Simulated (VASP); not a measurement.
# Fe (Fd-3m) in VASP: a series of runs

Runs on Fe. Level: LDA. Tasks: single point.

Program: VASP 6.6.1. These are calculated values, not measurements. Logs are shortened: lines on timing, memory, paths and dates and some standing lists are left out, and cuts for length are marked.

### Step 1. The structure

Symmetry: Fd-3m, No. 227, cubic system. The conventional cell has a = 4.756 Å, b = 4.756 Å, c = 4.756 Å, α = 90.00°, β = 90.00°, γ = 90.00°. Fe (site symmetry -43m) is surrounded by 4 Fe at 2.06 Å.

This isn't the form of Fe at room conditions, which is bcc.

### Step 2. Single point, LDA

Contents of INCAR:

```
  PREC = Accurate
  ENCUT = 520
  EDIFF = 1E-7
  ISMEAR = -1
  SIGMA = 0.1
  LREAL = False
  LASPH = True
  NELM = 100
  ALGO = Fast
  ISIF = 2
  LWAVE = False
  LCHARG = True
  LELF = True
  LVHAR = True
  NBANDS = 15
```

Contents of KPOINTS:

```
Automatic mesh
0
Gamma
  19 19 19
```

Contents of POSCAR:

```
Fe
1.0
    0.0000000000      2.3780883197      2.3780883197
    2.3780883197      0.0000000000      2.3780883197
    2.3780883197      2.3780883197      0.0000000000
Fe
2
Direct
    0.1250000000      0.1250000000      0.1250000000
    0.8750000000      0.8750000000      0.8750000000
```

Potentials or basis: VASP PAW LDA potentials, release 64 (Fe).

On the command line:

```console
$ cat potpaw_LDA.64/Fe/POTCAR > POTCAR
$ mpirun -np 1 vasp_std > vasp.out
```

OUTCAR:

```text
PREC = Accurate
   ENCUT = 520
   EDIFF = 1E-7
   ISMEAR = -1
   LREAL = False
   LASPH = True
   NELM = 100
   ISIF = 2

 ion  position               nearest neighbor table
   1  0.125  0.125  0.125-   2 2.06   2 2.06   2 2.06   2 2.06
   2  0.875  0.875  0.875-   1 2.06   1 2.06   1 2.06   1 2.06

  LATTYP: Found a face centered cubic cell.
 ALAT       =     4.7561766394

  Lattice vectors:

 A1 = (   0.0000000000,   2.3780883197,   2.3780883197)
 A2 = (   2.3780883197,   0.0000000000,   2.3780883197)
 A3 = (   2.3780883197,   2.3780883197,   0.0000000000)

Analysis of symmetry for initial positions (statically):
=====================================================================
 Subroutine PRICEL returns:
 Original cell was already a primitive cell.

 Routine SETGRP: Setting up the symmetry group for a
 face centered cubic supercell.

 Subroutine GETGRP returns: Found 48 space group operations
 (whereof 12 operations were pure point group operations)
 out of a pool of 48 trial point group operations.

The static configuration has the point symmetry D_3d.
 The point group associated with its full space group is O_h .

Analysis of symmetry for dynamics (positions and initial velocities):
=====================================================================
 Subroutine PRICEL returns:
 Original cell was already a primitive cell.

 Routine SETGRP: Setting up the symmetry group for a
 face centered cubic supercell.

 Subroutine GETGRP returns: Found 48 space group operations
 (whereof 12 operations were pure point group operations)
 out of a pool of 48 trial point group operations.

The dynamic configuration has the point symmetry D_3d.
 The point group associated with its full space group is O_h .

 Subroutine INISYM returns: Found 48 space group operations
 (whereof 12 operations are pure point group operations),
 and found     1 'primitive' translations

----------------------------------------------------------------------------------------

                                     Primitive cell

  volume of cell :      26.8976

  direct lattice vectors                    reciprocal lattice vectors
     0.000000000  2.378088320  2.378088320    -0.210252914  0.210252914  0.210252914
     2.378088320  0.000000000  2.378088320     0.210252914 -0.210252914  0.210252914
     2.378088320  2.378088320  0.000000000     0.210252914  0.210252914 -0.210252914

  length of vectors
     3.363124754  3.363124754  3.363124754     0.364168730  0.364168730  0.364168730

  position of ions in fractional coordinates (direct lattice)
     0.125000000  0.125000000  0.125000000
     0.875000000  0.875000000  0.875000000

  ion indices of the primitive-cell ions
   primitive index   ion index
                 1           1
                 2           2

----------------------------------------------------------------------------------------

 KPOINTS: Automatic mesh

Automatic generation of k-mesh.
 Grid dimensions read from file:
 generate k-points for:   19   19   19

 Generating k-lattice:

  Cartesian coordinates                     Fractional coordinates (reciprocal lattice)
    -0.011065943  0.011065943  0.011065943     0.052631579  0.000000000  0.000000000
     0.011065943 -0.011065943  0.011065943     0.000000000  0.052631579  0.000000000
     0.011065943  0.011065943 -0.011065943     0.000000000  0.000000000  0.052631579

  Length of vectors
     0.019166775  0.019166775  0.019166775

  Shift w.r.t. Gamma in fractional coordinates (k-lattice)
     0.000000000  0.000000000  0.000000000

 Subroutine IBZKPT returns following result:
 ===========================================

 Found    220 irreducible k-points:

 Following reciprocal coordinates:
            Coordinates               Weight
  0.000000  0.000000  0.000000      1.000000
  0.052632  0.000000  0.000000      8.000000
  0.105263  0.000000  0.000000      8.000000
  0.157895  0.000000  0.000000      8.000000
  0.210526  0.000000  0.000000      8.000000
  0.263158  0.000000  0.000000      8.000000
[... 16 lines left out ...]
 -0.315789  0.052632  0.000000     24.000000
 -0.263158  0.052632  0.000000     24.000000
 [... further k-points ...]
   k-points           NKPTS =    220   k-points in BZ     NKDIM =    220   number of bands    NBANDS=     15
   number of dos      NEDOS =    301   number of ions     NIONS =      2
   total plane-waves  NPLWV =  21952
   dimension x,y,z NGX =    28 NGY =   28 NGZ =   28
   dimension x,y,z NGXF=    56 NGYF=   56 NGZF=   56
   ions per type =               2
   NGX,Y,Z   is equivalent  to a cutoff of  13.84, 13.84, 13.84 a.u.
   NGXF,Y,Z  is equivalent  to a cutoff of  27.68, 27.68, 27.68 a.u.
 SYSTEM =  unknown system
   PREC   = accura    normal or accurate (medium, high low for compatibility)
   ISTART =      0    job   : 0-new  1-cont  2-samecut
   ICHARG =      2    charge: 1-file 2-atom 10-const
   ISPIN  =      1    spin polarized calculation?
   LNONCOLLINEAR =      F non collinear calculations
   LSORBIT =      F    spin-orbit coupling
   LASPH  =      T    aspherical Exc in radial PAW
   ENCUT  =  520.0 eV  38.22 Ry    6.18 a.u.   6.25  6.25  6.25*2*pi/ulx,y,z
   NELM   =    100;   NELMIN=  2; NELMDL= -5     # of ELM steps
   EDIFF  = 0.1E-06   stopping-criterion for ELM
   LREAL  =      F    real-space projection
   EDIFFG = 0.1E-05   stopping-criterion for IOM
   NSW    =      0    number of steps for IOM
   IBRION =     -1    ionic relax: 0-MD 1-quasi-New 2-CG
   NFREE  =      0    steps in history (QN), initial steepest desc. (CG)
   ISIF   =      2    stress and relaxation
   ISYM   =      2    0-nonsym 1-usesym 2-fastsym
   POTIM  = 0.5000    time-step for ionic-motion
   TEBEG  =    0.0;   TEEND  =   0.0 temperature during run
   PSTRESS=    0.0 pullay stress
   NELECT =      16.0000    total number of electrons
   NUPDOWN=      -1.0000    fix difference up-down
   EMIN   =  10.00;   EMAX   =-10.00  energy-range for DOS
   EFERMI =   0.00;   METHOD = LEGACY
   ISMEAR =    -1;   SIGMA  =   0.10  broadening in eV -4-tet -1-fermi 0-gaus
   EFERMI_NEDOS =   21; number of points for ismear=-14 and -15
   IALGO  =     68    algorithm
   IMIX   =      4    mixing-type and parameters
     AMIX     =   0.40;   BMIX     =  1.00
     AMIX_MAG =   1.60;   BMIX_MAG =  1.00
  volume/ion in A,a.u.               =      13.45        90.76
  Fermi-wavevector in a.u.,A,eV,Ry     =   1.376819  2.601811 25.791619  1.895631
  Thomas-Fermi vector in A             =   2.502029
   LORBIT       =      0    0 simple, 1 ext, 2 COOP (PROOUT), +10 PAW based schemes
   GGA     = CA    functional components
   LHFCALC =     F    Hartree Fock is set to
   AEXX    =    0.0000 exact exchange contribution
   IVDW    =     0    specifies the selected vdW correction
   LEPSILON=     F    determine dielectric tensor
   LRPA    =     F    only Hartree local field effects (RPA)
 non-spin polarized calculation
 RMM-DIIS sequential band-by-band and
  energy-cutoff  :      520.00
  volume of cell :       26.90
 maximum number of plane-waves:       745
 NGX is ok and might be reduce to    28
   NGX = 13   NGY = 13   NGZ = 13

 number of electron      15.9999993 magnetization

 Free energy of the ion-electron system (eV)
  ---------------------------------------------------
  ext. energy  EPLUGINS =         0.00000000
  ---------------------------------------------------
  free energy    TOTEN  =       -16.31760688 eV

  energy without entropy =      -16.24157443  energy(sigma->0) =      -16.27959066

 E-fermi :   4.0356     XC(G=0): -12.1811

 val. band max:        4.0354486047   @ k =   0.4737   0.2105   0.0526
 cond. band min:       4.0390416467   @ k =  -0.3158   0.0526   0.0000
 fundamental gap:      0.0035930420
 Fermi energy:         4.0355667086

 k-point     1 :       0.0000    0.0000    0.0000
  band No.  band energies     occupation
      1      -2.9315      2.00000
      2       0.9815      2.00000
      3       0.9815      2.00000
      4       1.3863      2.00000
      5       1.3863      2.00000
      6       1.3863      2.00000
      7       3.5859      1.97794
      8       3.5859      1.97794
      9       3.5859      1.97794
     10       5.4137      0.00000
     11       5.4137      0.00000
     12      19.0923      0.00000
     13      19.0925      0.00000
     14      19.0959      0.00000
     15      19.3255      0.00000

 k-point     2 :       0.0526    0.0000    0.0000
  band No.  band energies     occupation
      1      -2.8709      2.00000
      2       0.9441      2.00000
      3       0.9441      2.00000
      4       1.3894      2.00000
      5       1.4409      2.00000
      6       1.4409      2.00000
      7       3.5513      1.98434
      8       3.5804      1.97912
      9       3.5804      1.97912
     10       5.4134      0.00000
     11       5.4134      0.00000
     12      17.5556      0.00000
     13      18.5181      0.00000
     14      18.5181      0.00000
     15      19.7714      0.00000

 k-point     3 :       0.1053    0.0000    0.0000
  band No.  band energies     occupation
      1      -2.6908      2.00000
      2       0.8745      2.00000
      3       0.8745      2.00000
      4       1.4010      2.00000
      5       1.5570      2.00000
      6       1.5570      2.00000
      7       3.4497      1.99431
      8       3.5695      1.98126
      9       3.5695      1.98126
     10       5.4113      0.00000
     11       5.4113      0.00000
     12      15.8373      0.00000
     13      17.9041      0.00000
     14      17.9041      0.00000
     15      19.3860      0.00000
[... 343 lines left out ...]
 k-point    23 :      -0.3158    0.0526    0.0000
  band No.  band energies     occupation
      1      -0.7586      2.00000
      2       0.7415      2.00000
      3       0.9683      2.00000
      4       1.5086      2.00000
      5       1.6678      2.00000
      6       1.8331      2.00000
      7       2.6401      2.00000
      8       3.7125      1.92396
      9       4.0390      0.98263
     10       5.1552      0.00003
     11       5.4042      0.00000
     12       9.2515      0.00000
     13      14.9255      0.00000
     14      16.4359      0.00000
     15      17.5392      0.00000

 k-point    24 :      -0.2632    0.0526    0.0000
  band No.  band energies     occupation
      1      -1.3006      2.00000
      2       0.6883      2.00000
      3       0.9216      2.00000
      4       1.5231      2.00000
      5       1.6859      2.00000
      6       1.8951      2.00000
      7       2.7805      1.99999
      8       3.5783      1.97955
      9       3.8914      1.61738
     10       5.2136      0.00002
     11       5.4491      0.00000
     12      10.5975      0.00000
     13      15.1595      0.00000
     14      16.9909      0.00000
     15      17.8921      0.00000

 [... further k-points ...]

------------------------ aborting loop because EDIFF is reached ----------------------------------------

  FORCE on cell =-STRESS in cart. coord.  units (eV):
  Direction    XX          YY          ZZ          XY          YZ          ZX
  --------------------------------------------------------------------------------------
  -------------------------------------------------------------------------------------
  Total       -0.3491798     -0.3491798     -0.3491798     -0.0000000      0.0000000      0.0000000
  in kB      -20.7991569    -20.7991569    -20.7991569     -0.0000000      0.0000000      0.0000000
  external PRESSURE =     -20.7991569 kB  Pullay stress =       0.0000000 kB

 VOLUME and BASIS-vectors are now :
 -----------------------------------------------------------------------------
  energy-cutoff  :      520.00
  volume of cell :       26.90
      direct lattice vectors                 reciprocal lattice vectors
     0.000000000  2.378088320  2.378088320    -0.210252914  0.210252914  0.210252914
     2.378088320  0.000000000  2.378088320     0.210252914 -0.210252914  0.210252914
     2.378088320  2.378088320  0.000000000     0.210252914  0.210252914 -0.210252914

 POSITION                                       TOTAL-FORCE (eV/Angst)
 -----------------------------------------------------------------------------------
      0.59452      0.59452      0.59452        -0.000000     -0.000000     -0.000000
      4.16165      4.16165      4.16165         0.000000      0.000000      0.000000
 -----------------------------------------------------------------------------------
    total drift:                                0.000000     -0.000000     -0.000000

  FREE ENERGIE OF THE ION-ELECTRON SYSTEM (eV)
  ---------------------------------------------------
  free  energy   TOTEN  =       -16.3176068777 eV

  energy  without entropy=      -16.2415744326  energy(sigma->0) =      -16.27959066
```

Wall time 2.2 min (1 thread of Intel Xeon Platinum 8259CL at 2.50GHz (Skylake/Cascade Lake), shared host); peak memory 0.19 GiB.

Results:

```
Free energy            : -16.3176 eV
Pressure               : -2.1 GPa
Band gap on the k mesh : none (metal or under the smearing width)
```

Caveat: the run has no spin polarisation. Spin polarisation is off, so any magnetic state and its effect on volume and gap are missing.

### Step 3. Single point, LDA, non-collinear spin, zero start, spin-orbit coupling

Contents of INCAR:

```
SYSTEM = Fe
PREC = Accurate ; ENCUT = 520
EDIFF = 1E-6 ; ISMEAR = -1
SIGMA = 0.1 ; LREAL = .False.
LASPH = .True. ; NELM = 150
ALGO = Normal ; ISIF = 2
LWAVE = .False. ; LCHARG = .False.
MAGMOM = 0 0 0 0 0 0 ; LORBIT = 11
LSORBIT = .True. ; GGA_COMPAT = .False.
LORBMOM = .True. ; LMAXMIX = 4
GGA = CA ; NBANDS = 28
```

Contents of KPOINTS:

```
regular mesh
0
Gamma
  11 11 11
  0 0 0
```

POSCAR is that of step 2.

Potentials or basis: VASP PAW LDA potentials, release 64 (Fe).

On the command line:

```console
$ cat potpaw_LDA.64/Fe/POTCAR > POTCAR
$ mpirun -np 1 vasp_ncl > vasp.out
```

Wall time 2.9 min (1 thread of Intel Xeon Platinum 8259CL at 2.50GHz (Skylake/Cascade Lake), shared host); peak memory 0.23 GiB.

Results (log left out):

| Property | Result |
| --- | --- |
| Free energy | -16.3296 eV |
| Pressure | -2.1 GPa |
| Net moment | 0.00 μB per cell |
| Valence electrons inside the program's atomic spheres | Fe 7.64 |

Moments on the atoms (μB; x, y, z):
```
Fe  0.00 0.00 0.00
Fe  0.00 0.00 0.00
```

(Continued in part 2 of 2.)
